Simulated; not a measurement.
Input

```yaml
crystal:
  lattice:
    - [2.7329762503, 0.0, 0.0]
    - [-1.3664881251, 2.3668268607, 0.0]
    - [0.0, 0.0, 4.3033319778]
  atoms:
    - { symbol: Ru, position: [0.3333333333, 0.6666666667, 0.25] }
    - { symbol: Ru, position: [0.6666666667, 0.3333333333, 0.75] }
hamiltonian:
  xc: revpbe
  pseudopotentials:
    kind: paw
    paw:
      Ru: "pseudopotentials/Ru.paw"
basis:
  ecutwfc: 420
  fft_grid_basis: typed
kpoints:
  mp_grid: { grid: [22, 22, 12], shift: [0, 0, 0] }
magnetization:
  spin_polarized: false
scf:
  occupations: { method: fermi_dirac, width: 0.1 }
```

Output

```
Engine: dft, x86_64-unknown-linux-gnu
Pseudopotentials: kind: paw
Pseudopotential: Ru, paw, valence charge 16, recommended cutoff 420 eV (normal) 
Functional definition: revPBE
  parameter kappa = 1.245
  parameter beta = 0.06672455060314922
  exchange = pbe_x(kappa = kappa, mu = beta*pi^2/3)
  correlation = pbe_c(beta = beta)
Crystal: 2 atoms, lattice volume = 27.836 Å³
Basis set: ecut = 420 eV, 537 PW (Γ)
Bands: 20, of which v1, the nominal top of the filled ones, is band 16 counted from 1 (15 counted from 0)
Symmetry: 24 space group operations
Space group: P63/mmc (ITA 194), of the structure as read, at distance tolerance 3.0e-5 Å
k-points: 364 of 5808
Non-local potential: Ru, projectors of the file, l = 0: 3, l = 1: 2, l = 2: 2, l = 3: 1
PAW form: soft (Blöchl's): semilocal exchange-correlation on the pseudo side does not see the compensation charge
PAW frozen core: Ru, regenerated for the run's functional, and the local potential with it (the file was generated under x = pbe(κ = 0.804, μ = 0.2195149727645171), c = pbe(β = 0.06672455060314922))
PAW one-centre angular grid: Ru, 590 points (default); XC on 64 Gauss nodes
Initial density: superposition of atomic densities (neutral atoms: chi_scale 0, normalization atom), corrected by the library's trained network
Initial wavefunctions: pseudopotential atomic-orbital guess
Functional: x = revpbe(κ = 1.245, μ = 0.2195149727645171), c = pbe(β = 0.06672455060314922)
SCF iter   1: F=—  HF=-11767.778974 eV  |F-HF|=—  |Δ(HF+E_count)|=         —  Δρ=6.37e-3  dr2=2.49e-3  ethr=1.77e-3  ⟨swp⟩=5.0  Hψ=66637  notcnv=0  defer=71
automatic band count: the SCF goes on with 24 bands, as 20 were too few: the levels above may hold too much charge
SCF iter   2: F=—  HF=-11767.781147 eV  |F-HF|=—  |Δ(HF+E_count)|=   2.17e-3  Δρ=3.79e-3  dr2=9.24e-4  ethr=7.77e-6  ⟨swp⟩=2.0  Hψ=14779  notcnv=0  defer=93
SCF iter   3: F=—  HF=-11767.782423 eV  |F-HF|=—  |Δ(HF+E_count)|=   1.28e-3  Δρ=2.79e-4  dr2=3.46e-6  ethr=2.89e-6  ⟨swp⟩=2.0  Hψ=11186  notcnv=0  defer=93
SCF iter   4: F=—  HF=-11767.782426 eV  |F-HF|=—  |Δ(HF+E_count)|=   2.84e-6  Δρ=1.00e-4  dr2=7.45e-7  ethr=1.08e-8  ⟨swp⟩=2.0  Hψ=14393  notcnv=0  defer=93
SCF iter   5: F=—  HF=-11767.782426 eV  |F-HF|=—  |Δ(HF+E_count)|=   3.86e-7  Δρ=3.86e-5  dr2=1.10e-7  ethr=2.33e-9  ⟨swp⟩=2.1  Hψ=12999  notcnv=0  defer=93
SCF iter   6: F=-11767.782426 eV  HF=-11767.782426 eV  |F-HF|=1.13e-10  |Δ(HF+E_count)|=   3.11e-8  Δρ=2.32e-6  dr2=3.91e-10  ethr=3.13e-10  ⟨swp⟩=2.0  Hψ=16062  notcnv=0
SCF 1 converged in 6 iterations: F = -11767.782426 eV  dr2 = 3.91e-10
SCF converged after 6 iterations
Free energy (F): -11767.782426 eV
Harris-Foulkes:  -11767.782426 eV  (|F-HF|=1.13e-10)
Internal energy: -11767.728010 eV  (E = F + TS)
E sigma→0 (E₀):  -11767.755218 eV
Entropy (-TS):   -0.054417 eV (-27.208 meV/atom)
Fermi energy:    22.881970 eV
--- Per-component energies (eV) ---
  E_band       = -124.648191
  E_kinetic    = 1026.935832
  E_local      = -2566.575154  (includes V_loc(G=0)·N_el)
  E_nonlocal   = 684.494012
  E_hartree    = 825.199616
  E_xc         = -380.956265
  E_vxc        = -477.869017  (∫ρ·V_xc dr)
  E_paw        = -6931.437356  (= ΣΔE_a)
  E_vpaw       = -442.033102  (= ΣTr[D̂ρ^β])
  E_aug_tail   = -0.000354  (compensation charges beyond the density's cutoff)
  E_ewald      = -4425.244166
  E_core_change = -0.144175  (= ΣΔE_core)
  E_smearing   = -0.054417  (= −TS)
  E_closure    = -0.000000  (closes the sum)
  Σ components = -11767.782426   (vs F -11767.782426, Δ=0.00e0)
```

Run time: the run behind this (2 atoms in its input) took 14 s of wall time on one thread (processor not recorded). The program was a development build.
